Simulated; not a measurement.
WS2:

```
CELL_PARAMETERS angstrom
3.16058 -1.93750 0.00000
3.16058 1.93750 0.00000
-0.00311 0.00000 4.45709
ATOMIC_POSITIONS crystal
W 0.00000 0.00000 0.00000
S 0.68790 0.68790 0.28890
S 0.31210 0.31210 0.71110
```

The cell was built by a generator and isn't the measured one.

Base run:

```yaml
Program: an electronic-structure code
Functional: PBE
Potentials_or_basis: all-electron LAPW, scalar-relativistic
Cutoff: 301 eV
Density_cutoff: 1203 eV
Basis_error_allowed: 0.001 eV/atom
k_mesh: 8 × 8 × 6
Occupations: fermi-dirac, width 0.05 eV
Spin: no spin polarisation
```

Its results: pressure -5.4 GPa; largest force 1.505 eV/Å.

Q: The run is repeated on the same cell with these changes: functional from PBE to r2SCAN; basis error allowed from 0.001 eV/atom to 0.002 eV/atom. What comes out?

A: Pressure -6.9 GPa; largest force 1.664 eV/Å.

Caveats: forces of over 1 eV/Å show positions far from the minimum, so gaps and moduli don't describe the material at rest.

Not every run made on this cell is shown here.

Wall time of the runs with 3 atoms in the input: PBE single point, 28 s on 2 threads of Arm Neoverse V2; r2SCAN band structure, 43 s on 2 threads of Arm Neoverse V1. The times give a sense of scale, and aren't a controlled comparison. The hosts were shared, so the times are rough. The program was a development build.
